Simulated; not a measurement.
input.yaml

```yaml
crystal:
  lattice:
    - [2.3742203116, 0.0, 0.0]
    - [0.0, 2.3742203116, 0.0]
    - [0.0, 0.0, 2.3742203116]
  atoms:
    - { symbol: Cu, position: [0.0, 0.0, 0.0] }
hamiltonian:
  xc: pbe
  pseudopotentials:
    kind: paw
    paw:
      Cu: "pseudopotentials/Cu.paw"
basis:
  ecutwfc: 420
  fft_grid_basis: typed
kpoints:
  mp_grid: { grid: [21, 21, 21], shift: [0, 0, 0] }
magnetization:
  spin_polarized: false
scf:
  occupations: { method: fermi_dirac, width: 0.1 }
output:
  stress: true
```

Output

```
Engine: dft, x86_64-unknown-linux-gnu
Pseudopotentials: kind: paw
Pseudopotential: Cu, paw, valence charge 19, recommended cutoff 420 eV (normal) 
Functional definition: PBE
  parameter kappa = 0.804
  parameter beta = 0.06672455060314922
  exchange = pbe_x(kappa = kappa, mu = beta*pi^2/3)
  correlation = pbe_c(beta = beta)
Crystal: 1 atoms, lattice volume = 13.383 Å³
Basis set: ecut = 420 eV, 251 PW (Γ)
Bands: 14, of which v1, the nominal top of the filled ones, is band 10 counted from 1 (9 counted from 0)
Symmetry: 48 space group operations
Space group: Pm-3m (ITA 221), of the structure as read, at distance tolerance 2.4e-5 Å
k-points: 286 of 9261
Non-local potential: Cu, projectors of the file, l = 0: 3, l = 1: 2, l = 2: 3, l = 3: 1
PAW form: soft (Blöchl's): semilocal exchange-correlation on the pseudo side does not see the compensation charge
PAW one-centre angular grid: Cu, 590 points (default); XC on 64 Gauss nodes
Initial density: superposition of atomic densities (neutral atoms: chi_scale 0, normalization atom), corrected by the library's trained network
Initial wavefunctions: pseudopotential atomic-orbital guess
Functional: x = pbe(κ = 0.804, μ = 0.2195149727645171), c = pbe(β = 0.06672455060314922)
SCF iter   1: F=—  HF=-6624.701066 eV  |F-HF|=—  |Δ(HF+E_count)|=         —  Δρ=2.84e-3  dr2=6.27e-4  ethr=1.77e-3  ⟨swp⟩=5.5  Hψ=20215  notcnv=0
SCF iter   2: F=—  HF=-6624.701216 eV  |F-HF|=—  |Δ(HF+E_count)|=   1.50e-4  Δρ=1.37e-3  dr2=1.64e-4  ethr=3.30e-6  ⟨swp⟩=2.3  Hψ=8023  notcnv=0
SCF iter   3: F=—  HF=-6624.701225 eV  |F-HF|=—  |Δ(HF+E_count)|=   9.55e-6  Δρ=2.69e-4  dr2=5.98e-6  ethr=8.65e-7  ⟨swp⟩=1.4  Hψ=4152  notcnv=0
SCF iter   4: F=—  HF=-6624.701219 eV  |F-HF|=—  |Δ(HF+E_count)|=   5.87e-6  Δρ=3.41e-5  dr2=5.34e-8  ethr=3.15e-8  ⟨swp⟩=2.4  Hψ=5786  notcnv=0
iter 5 did not close the SCF: its close was put off for the readings that it lacked (scf_convergence_deferred on its scf_iter line)
SCF iter   5: F=-6624.701219 eV  HF=-6624.701219 eV  |F-HF|=1.10e-9  |Δ(HF+E_count)|=   6.28e-8  Δρ=3.62e-6  dr2=5.30e-10  ethr=2.81e-10  ⟨swp⟩=2.0  Hψ=6583  notcnv=0
SCF iter   6: F=-6624.701219 eV  HF=-6624.701219 eV  |F-HF|=2.65e-10  |Δ(HF+E_count)|=   1.30e-9  Δρ=1.18e-6  dr2=7.59e-11  ethr=2.79e-12  ⟨swp⟩=1.4  Hψ=12189  notcnv=0
SCF 1 converged in 6 iterations: F = -6624.701219 eV  dr2 = 7.59e-11
SCF converged after 6 iterations
Free energy (F): -6624.701219 eV
Harris-Foulkes:  -6624.701219 eV  (|F-HF|=2.65e-10)
Internal energy: -6624.692573 eV  (E = F + TS)
E sigma→0 (E₀):  -6624.696896 eV
Entropy (-TS):   -0.008647 eV (-8.647 meV/atom)
Fermi energy:    14.067735 eV
--- Per-component energies (eV) ---
  E_band       = -403.630987
  E_kinetic    = 300.245916
  E_local      = -4388.704140  (includes V_loc(G=0)·N_el)
  E_nonlocal   = 392.247894
  E_hartree    = 1931.615845
  E_xc         = -88.932958
  E_vxc        = -114.720853  (∫ρ·V_xc dr)
  E_paw        = -1665.083763  (= ΣΔE_a)
  E_vpaw       = -455.931448  (= ΣTr[D̂ρ^β])
  E_aug_tail   = 0.000242  (compensation charges beyond the density's cutoff)
  E_ewald      = -3106.081610
  E_smearing   = -0.008647  (= −TS)
  E_closure    = 0.000000  (closes the sum)
  Σ components = -6624.701219   (vs F -6624.701219, Δ=0.00e0)
--- Stress (GPa, compression-positive) ---
        4.566941       0.000000       0.000000
        0.000000       4.566941       0.000000
        0.000000       0.000000       4.566941
  P = ⅓ Tr σ = 4.5669 GPa (45.669 kbar)
```

Run time: the PBE equation of state behind this took 4.7 s of wall time on one thread (processor not recorded). The program was a development build.
